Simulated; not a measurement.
A set of 12 reactions (hydrogenolysis), with CCSD(T)/CBS values in kJ/mol:

| reaction | ΔE |
| --- | --- |
| `[F][SnH2][Br]` + H₂ → `[F][SnH3]` + HBr | 92.2 |
| `CC[SiH2]Br` + H₂ → `[SiH3]Br` + `CC` | -19.0 |
| `CB(F)OC(C)=O` + H₂ → `CBF` + `CC(=O)O` | 92.9 |
| `CNB(C)C` + H₂ → `CBC` + CH₃NH₂ | 121.9 |
| `CCNC=S` + H₂ → `C=S` + `CCN` | 23.9 |
| `C=[C]([GeH3])[SeH]` + H₂ → `C=[CH][GeH3]` + H₂Se | -50.2 |
| `BOB[SiH2][AlH2]` + H₂ → BH₃ + `OB[SiH2][AlH2]` | 99.8 |
| `CCC1CCCCC1` + H₂ → `C1CCCCC1` + `CC` | -26.2 |
| `[SiH3][NH][SnH3]` + H₂ → `[SnH4]` + `N[SiH3]` | -9.0 |
| `CC(=N)C[SeH]` + H₂ → H₂Se + `CC(C)=N` | -64.6 |
| `CC[Si]N` + H₂ → `N[SiH]` + `CC` | -26.9 |
| `C=CS[Si](O)(O)O` + H₂ → `O[SiH](O)O` + `C=CS` | 43.5 |

Gas-phase electronic energies from the program, PBE0-D4/def2-TZVP geometries. CCSD(T)/CBS is the MP2 limit (def2-TZVPP, def2-QZVPP) plus CCSD(T) − MP2 in def2-TZVPP, frozen cores. This one scheme is used for every species. Functionals use def2-TZVPP. B3LYP here is the variant with VWN-RPA as its local correlation; programs differ in this. Elements past krypton have def2 core potentials. For Br, Ge, Se, Sn outer-core shells are correlated without core-valence functions, which leaves a few kJ/mol of doubt a bond. Scalar relativity is left out up to krypton. Each species was taken in one conformer, which may not be the lowest.

Give the mean, mean absolute and largest difference (level minus CCSD(T)/CBS, kJ/mol) for: PBE-D4, r2SCAN-D4, ωB97X-V, ωB97M-V, B2PLYP, PBE, r2SCAN, B3LYP, MP2/def2-TZVPP, SCS-MP2/def2-TZVPP, CCSD/def2-TZVPP, MP2/def2-QZVPP, SCS-MP2/def2-QZVPP, MP2/CBS(def2). (Estimate.)

Computed: 
```tsv
level	mean	mean absolute	largest
PBE-D4	3.4	7.5	26.7
r2SCAN-D4	3.3	6.0	26.5
ωB97X-V	-4.0	5.6	-11.0
ωB97M-V	-2.5	3.8	-11.8
B2PLYP	-6.6	8.1	-13.1
PBE	-4.4	9.3	20.2
r2SCAN	1.0	5.5	24.4
B3LYP	-12.9	14.6	-23.4
MP2/def2-TZVPP	4.5	5.1	11.2
SCS-MP2/def2-TZVPP	-2.8	3.6	-8.3
CCSD/def2-TZVPP	-9.1	9.1	-16.3
MP2/def2-QZVPP	6.5	6.5	11.9
SCS-MP2/def2-QZVPP	-1.0	2.4	-4.0
MP2/CBS(def2)	7.8	7.8	12.5
```

The largest T1 diagnostic in the set is 0.017, for `BOB[SiH2][AlH2]` (customary mark 0.02).

CCSD(T)/CBS is a level of theory with its own doubt, and the functionals carry their triple-zeta basis error, so these figures describe this set and don't rank the functionals.

Wall times of runs on species here (2 to 24 atoms): PBE-D4/def2-TZVPP single point (34 runs), 0.1 to 16 s each on 2 to 5 threads, plus one NVIDIA H100 GPU for 4 of the runs; B97M-V/def2-TZVPP single point (28 runs), 0.15 to 18 s each on 2 to 4 threads; CCSD(T)/def2-QZVPP single point (13 runs), 0.15 s to 5.6 min each on 2 to 4 threads, plus one NVIDIA H100 GPU for 3 of the runs; PBE0-D4/def2-TZVP vibrational analysis (28 runs), 0.15 s to 4.8 min each on 2 to 4 threads. They ran on various AMD EPYC, Arm Neoverse and Intel Xeon processors (where recorded). Some hosts and some GPUs were shared, and the program was a development build.
